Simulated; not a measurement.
Input and command of a calculation (plane waves; scalar-relativistic PAW potentials unless the input names others):

```yaml
crystal:
  lattice:
    - [4.1382625072, 0.0, 0.0]
    - [-2.0691312536, 3.5838404588, 0.0]
    - [0.0, 0.0, 4.7206166157]
  atoms:
    - { symbol: Li, position: [0.3333333333, 0.6666666667, 0.25] }
    - { symbol: Li, position: [0.6666666667, 0.3333333333, 0.75] }
    - { symbol: Pt, position: [0.3333333333, 0.6666666667, 0.75] }
    - { symbol: Pt, position: [0.6666666667, 0.3333333333, 0.25] }
kpoints:
  mp_grid: { grid: [12, 12, 10] }
hamiltonian:
  xc: r2scan
scf:
  occupations: { method: gaussian, width: 0.1 }
  n_extra_bands: 1
output:
  forces: true
  eigenvalues: true
  stress: true
```

```bash
dft run input.yaml --threads 1 --pin off --max-ram 2560MiB --backend cpu --events-out ev --progress --plain --runs-dir out
```

Abridged log:
```
scf.n_extra_bands = 1 over 21 filled bands (N_el = 42.0): the run solves 22 bands
Pseudopotentials: kind: paw
Pseudopotential: Li, paw, valence charge 3, recommended cutoff 500 eV (meta_gga)
Pseudopotential: Pt, paw, valence charge 18, recommended cutoff 500 eV (meta_gga)
Functional definition: r2SCAN
Crystal: 4 atoms, lattice volume = 70.011 Å³
Basis set: ecut = 500 eV, 1811 PW (Γ), exchange–correlation on 128×128×144 points (64 copies of the dense FFT grid, shifted against one another)
Bands: 22, of which v1, the nominal top of the filled ones, is band 21 counted from 1 (20 counted from 0)
Symmetry: 24 space group operations
Space group: P63/mmc (ITA 194), of the structure as read, at distance tolerance 4.1e-5 Å
k-points: 114 of 1440
Initial density: superposition of atomic densities (neutral atoms: chi_scale 0, normalization atom), corrected by the library's trained network
Initial wavefunctions: pseudopotential atomic-orbital guess
Functional: x = r2scan, c = r2scan; τ floored in thin density (d = 2e-4 eV/Å³)
SCF iter   1: F=—  HF=-25482.083263 eV  |F-HF|=—  |Δ(HF+E_count)|=         —  Δρ=1.68e-2  dr2=2.29e-1  dr2_τ=2.88e-2  ethr=1.77e-3  ⟨swp⟩=4.2  Hψ=8938  notcnv=0
SCF iter   2: F=—  HF=-25482.146583 eV  |F-HF|=—  |Δ(HF+E_count)|=   6.33e-2  Δρ=1.80e-2  dr2=2.69e-1  dr2_τ=4.49e-2  ethr=5.45e-4  ⟨swp⟩=2.0  Hψ=5363  notcnv=0
SCF iter   3: F=—  HF=-25482.084695 eV  |F-HF|=—  |Δ(HF+E_count)|=   6.19e-2  Δρ=1.21e-3  dr2=7.52e-4  dr2_τ=2.23e-4  ethr=5.45e-4  ⟨swp⟩=2.0  Hψ=3855  notcnv=0
SCF iter   4: F=—  HF=-25482.084953 eV  |F-HF|=—  |Δ(HF+E_count)|=   2.57e-4  Δρ=3.71e-4  dr2=8.92e-5  dr2_τ=1.23e-5  ethr=1.79e-6  ⟨swp⟩=2.0  Hψ=5126  notcnv=0
SCF iter   5: F=—  HF=-25482.084941 eV  |F-HF|=—  |Δ(HF+E_count)|=   1.14e-5  Δρ=4.69e-5  dr2=7.77e-7  dr2_τ=1.77e-7  ethr=2.12e-7  ⟨swp⟩=2.0  Hψ=3765  notcnv=0
SCF iter   6: F=—  HF=-25482.084942 eV  |F-HF|=—  |Δ(HF+E_count)|=   8.39e-7  Δρ=1.21e-5  dr2=1.50e-7  dr2_τ=1.22e-8  ethr=2.38e-10  ⟨swp⟩=5.7  Hψ=11534  notcnv=0
SCF iter   7: F=-25482.084942 eV  HF=-25482.084942 eV  |F-HF|=1.07e-9  |Δ(HF+E_count)|=   2.52e-8  Δρ=1.64e-6  dr2=2.25e-9  dr2_τ=1.39e-10  ethr=2.38e-10  ⟨swp⟩=4.0  Hψ=8994  notcnv=0
SCF 1 converged in 7 iterations: F = -25482.084942 eV  dr2 = 2.25e-9
SCF converged after 7 iterations
Free energy (F): -25482.084942 eV
Harris-Foulkes:  -25482.084942 eV  (|F-HF|=1.07e-9)
Internal energy: -25482.078102 eV  (E = F + TS)
E sigma→0 (E₀):  -25482.081522 eV
Entropy (-TS):   -0.006840 eV (-1.710 meV/atom)
Fermi energy:    8.542429 eV
--- Forces (eV/Å), atoms counted from 1 ---
  atom   1  Li     0.00000000     0.00000000     0.00000000
  atom   2  Li     0.00000000     0.00000000     0.00000000
  atom   3  Pt     0.00000000     0.00000000     0.00000000
  atom   4  Pt     0.00000000     0.00000000     0.00000000
--- Stress (GPa, compression-positive) ---
       -1.934789       0.000000       0.000000
        0.000000      -1.934789       0.000000
        0.000000       0.000000      -2.697530
  P = ⅓ Tr σ = -2.1890 GPa (-21.890 kbar)
```

Apart from outputs and the relaxation, which only the reference makes, the input differs from a reference run on usual settings in scf.n_extra_bands: not typed → 1; hamiltonian.xc: "pbe" → "r2scan"; basis.ecutwfc: 420 → not typed. The reference, at the same geometry, ended its own course with pressure 0.00 GPa, largest force 0.000 eV/Å, no gap on the mesh. This run converged in 7 SCF iterations with a total energy on another zero, pressure -2.19 GPa, largest force 0.000 eV/Å, no gap on the mesh.

Time: 26 s on 1 thread of Arm Neoverse V2, with other jobs on the host, peak memory 0.6 GiB.